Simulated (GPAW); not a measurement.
AgAu in GPAW: the effect of potentials

AgAu:

```
Ag Au
1.0
     3.05738    0.00000    0.00000
     0.00000    3.05738    0.00000
     0.00000    0.00000    4.29529
Ag Au
1 1
Direct
  0.00000 0.00000 0.00000
  0.50000 0.50000 0.50000
```

The cell was built by a generator and needn't be a form met in nature.

Alike in all runs:

| Property | Result |
| --- | --- |
| Program | GPAW 26.7.0 |
| Task | single point |
| Functional | LDA |
| Cutoff | 600 eV |
| Basis | pw |
| k mesh | 9 × 9 × 6 |
| Occupations | fermi-dirac, width 0.05 eV |
| Spin | no spin polarisation |

```tsv
potentials	pressure (GPa)
GPAW stock	-18.4
GPAW stock, other valence	-17.9
PAW data sets made by gpaw-setup for the functional	-18.4
JTH PAW 2.0	?
```

What does the run with potentials JTH PAW 2.0 give?

Pressure -19.2 GPa.

Caveats: with these Cu and Au data sets, volumes or pressures lay over 1.5 % or 2 GPa off other programs in two to four cells of ten (some runs); the program truncates these outside data sets (some runs).

The runs don't all hold the same shells in valence.

Runs at the PBE level aren't shown here.

Timing: 4 timed runs behind this (LDA single point; inputs of 2 atoms) took 24 to 31 s of wall time each, on one thread of Intel Xeon Platinum 8488C (Sapphire Rapids). The hosts were shared, so the times are rough.
